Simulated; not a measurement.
**k/cubic_perovskite: the band gap up the ladder of functionals**

The task here is to estimate one member of a computed series from the others.

Program: an electronic-structure code. PAW datasets, plane waves. No spin polarisation and no zero-point or thermal motion; the cell was built from a prototype and may be hypothetical.

### The structure to begin with

The cell was relaxed beforehand with r2SCAN.

It is cubic, Pm-3m (No. 221); conventional cell a = 4.148 Å, 14.27 Å³ an atom. Near Sr stand 12 O at 2.93 Å; near Zr stand 6 O at 2.07 Å; near O stand 2 Zr at 2.07 Å and 4 Sr at 2.93 Å.

As a file:

```xyz
5
Lattice="4.1477 0.0000 0.0000 0.0000 4.1477 0.0000 0.0000 0.0000 4.1477" Properties=species:S:1:pos:R:3 pbc="T T T"
Sr    0.0000    0.0000    0.0000
Zr    2.0738    2.0738    2.0738
O     2.0738    0.0000    2.0738
O     2.0738    2.0738    0.0000
O     0.0000    2.0738    2.0738
```

Set-up of the first run:

input.yaml

```yaml
crystal:
  lattice:
    - [4.1476632313, 0.0, 0.0]
    - [0.0, 4.1476632313, 0.0]
    - [0.0, 0.0, 4.1476632313]
  atoms:
    - { symbol: Sr, position: [0.0, 0.0, 0.0] }
    - { symbol: Zr, position: [0.5, 0.5, 0.5] }
    - { symbol: O, position: [0.5, 0.0, 0.5] }
    - { symbol: O, position: [0.5, 0.5, 0.0] }
    - { symbol: O, position: [0.0, 0.5, 0.5] }
kpoints:
  mp_grid: { grid: [6, 6, 6] }
  band_path:
    path:
      - [[0.0, 0.0, 0.0], [4.776383095447e-51, 0.5, 1.547803214312e-35], [0.5, 0.5, 6.191212857248e-35], [0.0, 0.0, 0.0], [0.5, 0.5, 0.5], [4.776383095447e-51, 0.5, 1.547803214312e-35]]
      - [[0.5, 0.5, 0.5], [0.5, 0.5, 6.191212857248e-35]]
    npoints: 10
hamiltonian:
  xc: pbe
scf:
  occupations: { method: fermi_dirac, width: 0.02 }
  n_extra_bands: 5
output:
  forces: true
  stress: true
  eigenvalues: true
  write_density: true
  write_potential: true
  elf: true
  volumetric_format: npy
```

Run with:

```sh
$ dft run input.yaml --threads 2 --pin off --max-ram 20275MiB --backend cpu --events-out ev --progress --plain --runs-dir out
```

Among the steps run: PBE band path; r2SCAN at the same geometry; HSE06; PBE+SOC at the same geometry; PBE0 at the same geometry.

One table of the session follows, with a row left open; its other results are not shown here.

```
  level  gap (eV)
    PBE      3.36
 r2SCAN      3.90
  HSE06      4.86
PBE+SOC      3.34
   PBE0         ?
```

**Question.** Estimate the row for PBE0.

The run gave: gap (eV): 5.62. In the column «gap (eV)» it is the highest.

Meshes: PBE 6×6×6, r2SCAN 6×6×6, HSE06 4×4×4, PBE+SOC 6×6×6, PBE0 4×4×4

In words: PBE+SOC gives the least gap, 3.34 eV, and PBE0 the largest, 5.62 eV. Against HSE06, PBE is short by 1.50 eV, at 69 % of it, and r2SCAN 80 %. PBE0 lies 0.76 eV above HSE06, which differs from it by screening the long-range exchange.

Limits of these values: Warnings in the runs' records: stress exchange threshold loose, stress scf threshold loose.

Timing: 5 timed runs behind this (inputs of 5 atoms) needed 1.8 to 42 s of wall time each (median 17 s), on 2 threads of AMD EPYC 7R13 (Zen 3), plus one NVIDIA H100 GPU for 3 of the runs. Of these: PBE band structure, 1.8 s on 2 threads; r2SCAN single point, 2.4 s on 2 threads; HSE06 single point, 40 s on one NVIDIA H100 GPU, with 2 threads; PBE0 single point, 42 s on one NVIDIA H100 GPU, with 2 threads. This isn't a like-for-like benchmark. The hosts were shared with other jobs. The program was a development build.
